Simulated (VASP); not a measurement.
Here is a VASP 6.6.1 calculation.

The input INCAR:

```
PREC = Accurate ; ENCUT = 520
EDIFF = 1E-6 ; ISMEAR = 0
SIGMA = 0.1 ; LREAL = False
LASPH = True ; NELM = 80
ALGO = Normal ; ISIF = 2
LWAVE = False ; LCHARG = False
GGA = PE ; KPAR = 4
```

Contents of KPOINTS:

```
Automatic mesh
0
Gamma
  10 10 4
```

File POSCAR:

```
Zn2SnN2
1.0
    3.2480330000      0.0000000000      0.0000000000
    1.6192040000      3.0232020000      0.0000000000
    1.5382670000      0.1281630000      7.9618570000
Zn Sn N
2 1 2
Direct
    0.7353320000      0.7959370000      0.3240870000
    0.2797610000      0.4332630000      0.6043930000
    0.9113810000      0.8593330000      0.9336670000
    0.3956680000      0.4359410000      0.3646990000
    0.6778270000      0.4771700000      0.7760220000
```

The input KPOINTS_OPT:

```
path XGY,LGZ,NGM,RG
10
line-mode
reciprocal
 0.0000000000  0.5000000000  0.0000000000  X
 0.0000000000  0.0000000000  0.0000000000  G

 0.0000000000  0.0000000000  0.0000000000  G
 0.0000000000  0.0000000000  0.5000000000  Y

 0.0000000000  0.5000000000  0.5000000000  L
 0.0000000000  0.0000000000  0.0000000000  G

 0.0000000000  0.0000000000  0.0000000000  G
 0.5000000000  0.0000000000  0.0000000000  Z

 0.5000000000  0.5000000000  0.0000000000  N
 0.0000000000  0.0000000000  0.0000000000  G

 0.0000000000  0.0000000000  0.0000000000  G
 0.5000000000  0.0000000000  0.5000000000  M

 0.5000000000  0.5000000000  0.5000000000  R
 0.0000000000  0.0000000000  0.0000000000  G
```

Potentials or basis: VASP PAW PBE potentials, release 64 (Zn, Sn_d, N).

The run is started by

```console
$ cat potpaw_PBE.64/Zn/POTCAR potpaw_PBE.64/Sn_d/POTCAR potpaw_PBE.64/N/POTCAR > POTCAR
$ mpirun -np 4 vasp_std > vasp.out
```

Estimate the pressure.

0.1 GPa.

What does it give for the band gap along the path?

None (metal or under the smearing width).

What does it give for the largest force?

0.008 eV/Å.

Forces in eV/Å, atoms in the order of the input:
```
Zn   0.000  0.003  0.000
Zn   0.006  0.002 -0.002
Sn  -0.002 -0.003  0.007
N   -0.001 -0.002 -0.002
N   -0.002  0.000 -0.004
```

Caveat: spin-orbit coupling is left out, which moves the levels of the heavy elements.

Time and hardware: the PBE band structure behind this (5 atoms in its input) took 50 s of wall time on 4 MPI ranks of Intel Xeon 6975P-C (Granite Rapids). The host was shared with other jobs, which can slow a run.
